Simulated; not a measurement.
Method: PBE, scalar-relativistic; no spin polarisation; PAW, 420 eV, Γ-centred 8×8×8 mesh, 0.05 eV Gaussian smearing. The datasets are the program's generated set soft_2.

The calculation on Na2X, where X is one element, gave:

* Space group: P-3m1 (No. 164)
* Conventional cell: a = 4.994 Å, b = 4.994 Å, c = 5.113 Å, α = 90.00°, β = 90.00°, γ = 120.00°
* Volume: 36.82 Å³/atom
* Band gap: 1.11 eV
* Smallest direct gap: 1.44 eV
* Bader charges: Na 0.80; X -1.60 e
* Formation energy from the elements (0 K, uncorrected): -0.77 eV/atom
* Elastically stable: no (eigenvalue of -2.2 GPa)

Sites: Na on 2d, X on 1a.

**Question.** Which element is X?
A. I
B. Sb
C. Sn
D. Te

**Answer.** D. X is Te, so the compound is Na2Te.

This is a trial structure; measured cells of the compound in the Crystallography Open Database are in space group Fm-3m.

Semilocal functionals underestimate band gaps, commonly by a third or more. These numbers lack spin–orbit coupling.

Time and hardware: 9 of the runs behind this (inputs of 3 atoms) took 17 s to 2.6 min of wall time each (median 19 s), on 2 threads of Arm Neoverse V1. The hosts were shared, and the program was a development build.
